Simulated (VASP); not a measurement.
# Zn2SnN2 (P1) in VASP: relaxation of cell and atoms with PBE

Aim: the relaxation of cell and atoms of Zn2SnN2 with PBE.

Program: VASP 6.6.1. These are calculated values, not measurements. Logs are shortened: lines on timing, memory, paths and dates and some standing lists are left out, and cuts for length are marked.

## (1) The crystal as given

The typed cell holds 10 atoms: a = 6.393 Å, b = 3.372 Å, c = 8.057 Å, α = 85.18°, β = 78.47°, γ = 61.51°.

The cell was built by a generator and needn't be a form met in nature.

## (2) Relaxation of cell and atoms, PBE

File INCAR:

```
SYSTEM = Zn2SnN2
PREC     = Normal         ! precision mode
ENCUT    = 520            ! plane-wave cutoff, eV
EDIFF    = 1E-5           ! SCF threshold, eV
ISMEAR   = 0              ! smearing method
SIGMA    = 0.15           ! smearing width, eV
LREAL    = Auto         
LASPH    = .True.         ! aspherical terms in the spheres
NELM     = 80             ! most SCF steps
ALGO     = Fast           ! electronic algorithm
ISIF     = 3              ! what is computed and relaxed
LWAVE    = .False.        ! write WAVECAR
LCHARG   = .False.        ! write CHGCAR
GGA      = PE             ! functional
IBRION   = 2              ! ionic algorithm
NSW      = 110            ! ionic steps
EDIFFG   = -0.03          ! ionic threshold
ISYM     = 0            
KPAR     = 4
```

File KPOINTS:

```
regular mesh
0
Gamma
  4 7 3
  0 0 0
```

File POSCAR:

```
Zn2SnN2
1.0
    6.3930941600      0.0162178900      0.0388618200
    1.6010849700      2.9677827000     -0.0333362100
    1.5618339800      0.0161782600      7.9046070900
Zn Sn N
4 2 4
Direct
    0.3812930500      0.7764349600      0.3093239300
    0.8632946000      0.8191485700      0.3183308600
    0.1607826900      0.4389449300      0.5872732400
    0.6391395100      0.4133402100      0.6124003000
    0.4654749800      0.8354662900      0.9230898800
    0.9769689900      0.8474082700      0.9274038000
    0.2158884600      0.4234338900      0.3702603900
    0.7400281100      0.3858137500      0.3799364700
    0.3359544200      0.4652498100      0.7760282700
    0.8315157000      0.5135681400      0.7739599700
```

Potentials or basis: VASP PAW PBE potentials, release 64 (Zn, Sn_d, N).

On the command line:

```
cat potpaw_PBE.64/Zn/POTCAR potpaw_PBE.64/Sn_d/POTCAR potpaw_PBE.64/N/POTCAR > POTCAR
mpirun -np 4 vasp_std > vasp.out
```

OUTCAR:

```text
SYSTEM = Zn2SnN2
   PREC = Normal
   ENCUT = 520
   EDIFF = 1E-5
   ISMEAR = 0
   LREAL = Auto
   LASPH = .True.
   NELM = 80
   ISIF = 3
   GGA = PE
   IBRION = 2
   NSW = 110
   EDIFFG = -0.03
   ISYM = 0

 ion  position               nearest neighbor table
   1  0.381  0.776  0.309-   7 1.92   7 1.97   8 2.20   3 2.85   3 2.93   5 3.06
   2  0.863  0.819  0.318-   8 1.76   8 1.96   7 2.11   4 2.90   3 2.97   6 3.09
   3  0.161  0.439  0.587-   7 1.71   9 2.09  10 2.25   1 2.85   1 2.93   6 2.93   2 2.97
   4  0.639  0.413  0.612-   8 1.85   9 2.05  10 2.11   5 2.74   2 2.90   5 3.38
   5  0.465  0.835  0.923-  10 2.18   9 2.21   9 2.30   4 2.74   1 3.06   6 3.10   6 3.30   6 3.35
                             6 3.38   4 3.38
   6  0.977  0.847  0.927-   9 2.18  10 2.31  10 2.33   3 2.93   2 3.09   5 3.10   5 3.30   5 3.35
                             5 3.38
   7  0.216  0.423  0.370-   3 1.71   1 1.92   1 1.97   2 2.11
   8  0.740  0.386  0.380-   2 1.76   4 1.85   2 1.96   1 2.20
   9  0.336  0.465  0.776-   4 2.05   3 2.09   6 2.18   5 2.21   5 2.30
  10  0.832  0.514  0.774-   4 2.11   5 2.18   3 2.25   6 2.31   6 2.33

IMPORTANT INFORMATION: All symmetrisations will be switched off!
NOSYMM: (Re-)initialisation of all symmetry stuff for point group C_1.

----------------------------------------------------------------------------------------

                                     Primitive cell

  volume of cell :     149.5948

  direct lattice vectors                    reciprocal lattice vectors
     6.393094160  0.016217890  0.038861820     0.156821576 -0.084949554 -0.030811769
     1.601084970  2.967782700 -0.033336210    -0.000852752  0.337406079 -0.000522073
     1.561833980  0.016178260  7.904607090    -0.000774586  0.001840589  0.126657781

  length of vectors
     6.393232844  3.372286841  8.057443786     0.180993919  0.337407561  0.126673523

  position of ions in fractional coordinates (direct lattice)
     0.381293050  0.776434960  0.309323930
     0.863294600  0.819148570  0.318330860
     0.160782690  0.438944930  0.587273240
     0.639139510  0.413340210  0.612400300
     0.465474980  0.835466290  0.923089880
     0.976968990  0.847408270  0.927403800
     0.215888460  0.423433890  0.370260390
     0.740028110  0.385813750  0.379936470
     0.335954420  0.465249810  0.776028270
     0.831515700  0.513568140  0.773959970

  ion indices of the primitive-cell ions
   primitive index   ion index
                 1           1
                 2           2
                 3           3
                 4           4
                 5           5
                 6           6
                 7           7
                 8           8
                 9           9
                10          10

----------------------------------------------------------------------------------------

 KPOINTS: regular mesh

Automatic generation of k-mesh.
 Grid dimensions read from file:
 generate k-points for:    4    7    3

 Generating k-lattice:

  Cartesian coordinates                     Fractional coordinates (reciprocal lattice)
     0.039205394 -0.021237388 -0.007702942     0.250000000 -0.000000000 -0.000000000
    -0.000121822  0.048200868 -0.000074582    -0.000000000  0.142857143  0.000000000
    -0.000258195  0.000613530  0.042219260    -0.000000000  0.000000000  0.333333333

  Length of vectors
     0.045248480  0.048201080  0.042224508

  Shift w.r.t. Gamma in fractional coordinates (k-lattice)
     0.000000000  0.000000000  0.000000000

 Subroutine IBZKPT returns following result:
 ===========================================

 Found     43 irreducible k-points:

 Following reciprocal coordinates:
            Coordinates               Weight
  0.000000  0.000000  0.000000      1.000000
  0.250000 -0.000000  0.000000      2.000000
  0.500000 -0.000000  0.000000      1.000000
  0.000000  0.142857  0.000000      2.000000
  0.250000  0.142857  0.000000      2.000000
  0.500000  0.142857 -0.000000      2.000000
[... 16 lines left out ...]
 -0.250000  0.142857  0.333333      2.000000
  0.000000  0.285714  0.333333      2.000000
 [... further k-points ...]
   k-points           NKPTS =     43   k-points in BZ     NKDIM =     43   number of bands    NBANDS=     57
   number of dos      NEDOS =    301   number of ions     NIONS =     10
   total plane-waves  NPLWV =  34560
   dimension x,y,z NGX =    36 NGY =   20 NGZ =   48
   dimension x,y,z NGXF=    72 NGYF=   40 NGZF=   96
   ions per type =               4   2   4
   NGX,Y,Z   is equivalent  to a cutoff of   9.36,  9.86,  9.90 a.u.
   NGXF,Y,Z  is equivalent  to a cutoff of  18.72, 19.72, 19.81 a.u.
 SYSTEM =  Zn2SnN2
   PREC   = normal    normal or accurate (medium, high low for compatibility)
   ISTART =      0    job   : 0-new  1-cont  2-samecut
   ICHARG =      2    charge: 1-file 2-atom 10-const
   ISPIN  =      1    spin polarized calculation?
   LNONCOLLINEAR =      F non collinear calculations
   LSORBIT =      F    spin-orbit coupling
   LASPH  =      T    aspherical Exc in radial PAW
   ENCUT  =  520.0 eV  38.22 Ry    6.18 a.u.  11.89  6.27 14.98*2*pi/ulx,y,z
   NELM   =     80;   NELMIN=  2; NELMDL= -5     # of ELM steps
   EDIFF  = 0.1E-04   stopping-criterion for ELM
   LREAL  =      T    real-space projection
   EDIFFG = -.3E-01   stopping-criterion for IOM
   NSW    =    110    number of steps for IOM
   IBRION =      2    ionic relax: 0-MD 1-quasi-New 2-CG
   NFREE  =      1    steps in history (QN), initial steepest desc. (CG)
   ISIF   =      3    stress and relaxation
   ISYM   =      0    0-nonsym 1-usesym 2-fastsym
   POTIM  = 0.5000    time-step for ionic-motion
   TEBEG  =    0.0;   TEEND  =   0.0 temperature during run
   PSTRESS=    0.0 pullay stress
   NELECT =      96.0000    total number of electrons
   NUPDOWN=      -1.0000    fix difference up-down
   EMIN   =  10.00;   EMAX   =-10.00  energy-range for DOS
   EFERMI =   0.00;   METHOD = LEGACY
   ISMEAR =     0;   SIGMA  =   0.15  broadening in eV -4-tet -1-fermi 0-gaus
   EFERMI_NEDOS =   21; number of points for ismear=-14 and -15
   IALGO  =     68    algorithm
   IMIX   =      4    mixing-type and parameters
     AMIX     =   0.40;   BMIX     =  1.00
     AMIX_MAG =   1.60;   BMIX_MAG =  1.00
  volume/ion in A,a.u.               =      14.96       100.95
  Fermi-wavevector in a.u.,A,eV,Ry     =   1.412081  2.668447 27.129661  1.993974
  Thomas-Fermi vector in A             =   2.533867
   LORBIT       =      0    0 simple, 1 ext, 2 COOP (PROOUT), +10 PAW based schemes
   GGA     = PE    functional components
   LHFCALC =     F    Hartree Fock is set to
   AEXX    =    0.0000 exact exchange contribution
   IVDW    =     0    specifies the selected vdW correction
   LEPSILON=     F    determine dielectric tensor
   LRPA    =     F    only Hartree local field effects (RPA)
 conjugate gradient relaxation of ions
 non-spin polarized calculation
 RMM-DIIS sequential band-by-band and
 Gauss-broadening in eV      SIGMA  =   0.15
  energy-cutoff  :      520.00
  volume of cell :      149.59
 maximum number of plane-waves:      4047
   NGX = 23   NGY = 13   NGZ = 29

--------------------------------------- Ionic step        1  -------------------------------------------

 number of electron      96.0000042 magnetization

 Free energy of the ion-electron system (eV)
  ---------------------------------------------------
  ext. energy  EPLUGINS =         0.00000000
  ---------------------------------------------------
  free energy    TOTEN  =       -41.87105788 eV

  energy without entropy =      -41.85049233  energy(sigma->0) =      -41.86077510

 E-fermi :   5.0680     XC(G=0): -10.7307

 val. band max:        5.0247528481   @ k =   0.2500   0.1429   0.0000
 cond. band min:       5.0905398327   @ k =  -0.0000   0.0000   0.3333
 fundamental gap:      0.0657869846
 Fermi energy:         5.0680115194

 k-point     1 :       0.0000    0.0000    0.0000
  band No.  band energies     occupation
      1     -17.3056      2.00000
      2     -17.2107      2.00000
      3     -17.1393      2.00000
      4     -17.1239      2.00000
      5     -17.0923      2.00000
      6     -17.0462      2.00000
[... 1429 lines left out ...]
     56      10.2260      0.00000
     57      10.7258      0.00000

 [... further k-points ...]

------------------------ aborting loop because EDIFF is reached ----------------------------------------

  FORCE on cell =-STRESS in cart. coord.  units (eV):
  Direction    XX          YY          ZZ          XY          YZ          ZX
  --------------------------------------------------------------------------------------
  -------------------------------------------------------------------------------------
  Total        3.8875209      8.1419132     11.5660109      1.7907370      3.9512018     -0.9941368
  in kB       41.6357851     87.2008051    123.8732761     19.1789942     42.3178157    -10.6473165
  external PRESSURE =      84.2366221 kB  Pullay stress =       0.0000000 kB
[... 113 lines left out ...]
  FREE ENERGIE OF THE ION-ELECTRON SYSTEM (eV)
  ---------------------------------------------------
  free  energy   TOTEN  =       -42.6947226271 eV

  energy  without entropy=      -42.6739554180  energy(sigma->0) =      -42.68433902

[... ionic steps 4 to 19 ...]

--------------------------------------- Ionic step       20  -------------------------------------------

 number of electron      95.9999926 magnetization

------------------------ aborting loop because EDIFF is reached ----------------------------------------

  FORCE on cell =-STRESS in cart. coord.  units (eV):
  Direction    XX          YY          ZZ          XY          YZ          ZX
  --------------------------------------------------------------------------------------
  -------------------------------------------------------------------------------------
  Total        0.0665856      0.1026137      0.2347461      0.0825722     -0.0093344     -0.0270831
  in kB        0.6811752      1.0497455      2.4014702      0.8447202     -0.0954911     -0.2770619
  external PRESSURE =       1.3774636 kB  Pullay stress =       0.0000000 kB
[... 73 lines left out ...]
  energy  without entropy=      -42.9679561416  energy(sigma->0) =      -42.97793382

--------------------------------------- Ionic step       22  -------------------------------------------

 number of electron      95.9999927 magnetization

 Free energy of the ion-electron system (eV)
  ---------------------------------------------------
  ext. energy  EPLUGINS =         0.00000000
  ---------------------------------------------------
  free energy    TOTEN  =       -42.98838290 eV

  energy without entropy =      -42.96839967  energy(sigma->0) =      -42.97839129

 E-fermi :   4.5126     XC(G=0): -10.5077

 val. band max:        4.4862835479   @ k =   0.0000   0.4286   0.0000
 cond. band min:       4.5175243065   @ k =  -0.0000   0.0000   0.3333
 fundamental gap:      0.0312407585
 Fermi energy:         4.5126462494

 k-point     1 :       0.0000    0.0000    0.0000
  band No.  band energies     occupation
      1     -17.6070      2.00000
      2     -17.5710      2.00000
      3     -17.4906      2.00000
      4     -17.4665      2.00000
      5     -17.4513      2.00000
      6     -17.3995      2.00000
[... 1429 lines left out ...]
     56       9.4627      0.00000
     57       9.7896      0.00000

 [... further k-points ...]

------------------------ aborting loop because EDIFF is reached ----------------------------------------

  FORCE on cell =-STRESS in cart. coord.  units (eV):
  Direction    XX          YY          ZZ          XY          YZ          ZX
  --------------------------------------------------------------------------------------
  -------------------------------------------------------------------------------------
  Total        0.0532287      0.0517934      0.0565621      0.0506518     -0.0193752     -0.0105032
  in kB        0.5442876      0.5296109      0.5783730      0.5179377     -0.1981204     -0.1073995
  external PRESSURE =       0.5507572 kB  Pullay stress =       0.0000000 kB
[... 25 lines left out ...]
  FREE ENERGIE OF THE ION-ELECTRON SYSTEM (eV)
  ---------------------------------------------------
  free  energy   TOTEN  =       -42.9883828966 eV

  energy  without entropy=      -42.9683996734  energy(sigma->0) =      -42.97839129

 reached required accuracy - stopping structural energy minimisation
```

It took 8.5 min on 4 MPI ranks of Intel Xeon Platinum 8488C (Sapphire Rapids), shared host; peak memory 0.35 GiB.

Results:

```yaml
Free_energy: -42.9884 eV
Relaxed_volume: 15.67 Å³/atom
Relaxed_cell: a = 6.488 Å, b = 3.429 Å, c = 8.151 Å, α = 83.85°, β = 78.42°, γ = 61.89°
Space_group_after_relaxing_to_0.05_Å: Cm (No. 8)
Energy_gained_by_relaxing: 111.7 meV/atom
Ionic_steps: 22
Pressure_after_relaxing: 0.1 GPa
Largest_force_after_relaxing: 0.027 eV/Å
Band_gap_on_the_k_mesh: none (metal or under the smearing width)
```

Forces on the atoms (eV/Å):
```
Zn  -0.012 -0.001  0.008
Zn  -0.006  0.016 -0.003
Zn   0.008  0.001 -0.001
Zn   0.010  0.002  0.013
Sn   0.002 -0.004 -0.009
Sn   0.005 -0.011  0.009
N   -0.005  0.004  0.020
N    0.002  0.007 -0.017
N    0.001 -0.005 -0.026
N   -0.005 -0.008  0.008
```

Stress tensor (GPa, compression positive):
```
 0.05  0.05 -0.01
 0.05  0.05 -0.02
-0.01 -0.02  0.06
```

Step by step:
```csv
step,energy change (eV),largest force (eV/Å),pressure (GPa),volume (Å³)
1,0.0000,3.7797,8.42,149.59
2,-0.3554,2.3504,-5.41,167.15
3,-0.8237,1.4505,-0.68,158.16
4,-1.0019,0.7321,-1.04,158.20
5,-1.0277,0.5382,-1.11,158.21
6,-1.0697,0.2468,0.54,155.73
7,-1.0707,0.2957,0.96,155.18
8,-1.0946,0.2177,0.21,156.06
9,-1.0961,0.2307,0.01,156.31
10,-1.1048,0.1038,-0.12,156.57
11,-1.1054,0.1203,-0.28,156.66
12,-1.1098,0.1138,0.21,156.07
13,-1.1102,0.1281,0.52,155.83
14,-1.1131,0.0974,0.31,156.11
15,-1.1149,0.1629,0.10,156.54
16,-1.1163,0.0491,-0.18,156.79
17,-1.1164,0.0460,-0.01,156.84
18,-1.1164,0.0461,-0.17,156.92
19,-1.1164,0.0505,-0.23,156.88
20,-1.1169,0.0664,0.14,156.61
21,-1.1169,0.0616,0.09,156.63
22,-1.1173,0.0267,0.06,156.69
```

Final structure:
```
CELL_PARAMETERS angstrom
6.48745 -0.00167 0.04171
1.61661 3.02429 0.00769
1.58428 0.12368 7.99501
ATOMIC_POSITIONS crystal
Zn 0.38392 0.78423 0.32123
Zn 0.88308 0.78218 0.32238
Zn 0.15093 0.42503 0.60136
Zn 0.64945 0.42442 0.60250
Sn 0.46224 0.85471 0.93085
Sn 0.96156 0.85796 0.92940
N 0.21327 0.42344 0.36190
N 0.71265 0.42146 0.36340
N 0.34624 0.47161 0.77341
N 0.84700 0.47376 0.77159
```
